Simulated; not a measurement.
# Run, Rb₄CuP₂Pt

The input, for the program (plane waves, PAW):

```yaml
crystal:
  lattice:
    - [5.079358, 4.074834, 0.000123]
    - [5.066959, -4.059434, -0.005678]
    - [0.003395, -0.004405, -6.201342]
  atoms:
    - { symbol: Cu, position: [0.521482, 0.501355, 0.001827] }
    - { symbol: Pt, position: [0.512654, 0.480952, 0.506268] }
    - { symbol: P, position: [0.269496, 0.768313, 0.745251] }
    - { symbol: P, position: [0.75707, 0.239062, 0.255208] }
    - { symbol: Rb, position: [0.69627, 0.966794, 0.74335] }
    - { symbol: Rb, position: [0.309019, 0.022818, 0.260949] }
    - { symbol: Rb, position: [0.960312, 0.696255, 0.2721] }
    - { symbol: Rb, position: [0.03148, 0.298633, 0.721411] }
kpoints:
  mp_grid: { grid: [3, 3, 3], shift: [0.0, 0.5, 0.0] }
magnetization:
  spin_polarized: false
scf:
  occupations: { method: fermi_dirac, width: 0.0106 }
  lower_state_search: "off"
  max_iter: 200
hamiltonian:
  pseudopotentials: { kind: paw }
  xc: r2scan
total_charge: -1
basis:
  ecutwfc: 500
  fft_grid_basis: typed
output:
  forces: true
  stress: true
  eigenvalues: true
  bader: true
  populations: true
  elf: true
  write_potential: true
  volumetric_format: npy
  dos:
    e_range: [-12, 8]
    de: 0.05
    projected: { site_lists: { Cu: [Cu], P: [P], Pt: [Pt], Rb: [Rb] } }
checkpoint:
  read: saved_state
```

The run starts from an earlier solution of this cell. 

Parts of the output:

```
Pseudopotentials: kind: paw
Pseudopotential: Cu, paw, valence charge 19, recommended cutoff 500 eV (meta_gga), Cu.paw
Pseudopotential: Pt, paw, valence charge 18, recommended cutoff 500 eV (meta_gga), Pt.paw
Pseudopotential: P, paw, valence charge 5, recommended cutoff 500 eV (meta_gga), P.paw
Pseudopotential: Rb, paw, valence charge 9, recommended cutoff 500 eV (meta_gga), Rb.paw
Functional definition: r2SCAN
  exchange = r2scan_x(k0 = k0, k1 = k1, a1 = a1)
  correlation = r2scan_c
Crystal: 8 atoms, lattice volume = 255.906 Å³
Basis set: ecut = 500 eV, 6515 PW (Γ), exchange–correlation on 192×192×192 points (64 copies of the dense FFT grid, shifted against one another)
Bands: 51, of which v1, the nominal top of the filled ones, is band 42 counted from 1 (41 counted from 0)
Symmetry: 1 space group operations
Space group: P1 (ITA 1), of the structure as read, at distance tolerance 6.3e-5 Å
k-points: 14 of 27 (time reversal used)
Initial density: read from a saved state, or passed on in memory by an earlier SCF of this step, an earlier step, the calling program or the single point that the run made first
Functional: x = r2scan, c = r2scan; τ floored in thin density (d = 2e-4 eV/Å³)
Free energy (F): -33794.2322 eV
Harris-Foulkes:  -33794.2322 eV  (|F-HF|=1.03e-8)
Internal energy: -33794.2322 eV  (E = F + TS)
E sigma→0 (E₀):  -33794.2322 eV
Fermi energy:    6.9290 eV
--- Per-component energies (eV) ---
  E_band       = -1273.5325
  E_kinetic    = 1855.3298
  E_local      = -12287.1618  (includes V_loc(G=0)·N_el)
  E_nonlocal   = 1364.6890
  E_hartree    = 4948.8399
  E_xc         = -952.7262
  E_vxc        = -1200.7595  (∫ρ·V_xc dr)
  E_paw        = -22858.7519  (= ΣΔE_a)
  E_vpaw       = -973.0865  (= ΣTr[D̂ρ^β])
  E_aug_tail   = 0.0003  (compensation charges beyond the density's cutoff)
  E_vtau       = 69.7765  (kinetic-family band-sum trace: ∫τ·v_τ [+ j·A + Jᵃ·Aᵃ] dr)
  E_ewald      = -5863.1493
  E_core_change = -1.3020  (= ΣΔE_core)
  E_smearing   =  0.0000  (= −TS)
  E_deformation_potential = -12.1836  (in the stress; not in F)
--- Stress (GPa, compression-positive) ---
       -3.0476       0.2399       0.0662
        0.2399      -7.9004       0.4968
        0.0662       0.4968      -6.3333
  P = ⅓ Tr σ = -5.7604 GPa (-57.604 kbar)
--- Löwdin populations: 8 sites ---
  site symbol       q [e]
     0     Cu     18.7567
     1     Pt     18.4763
     2      P      6.3382
     3      P      6.2963
     4     Rb      8.3705
     5     Rb      8.3688
     6     Rb      8.3737
     7     Rb      8.3666
  spilling = 0.0078 (of n_electrons = 84.0000)
```

Origin: a cell with a point defect, so it need not be a known compound. Caveats: atoms or cell far from equilibrium; charged cell with a uniform background.

Time and hardware: the run behind this (8 atoms in its input) took 1.8 min (wall time) on 2 threads (processor not recorded). The program was a development build.
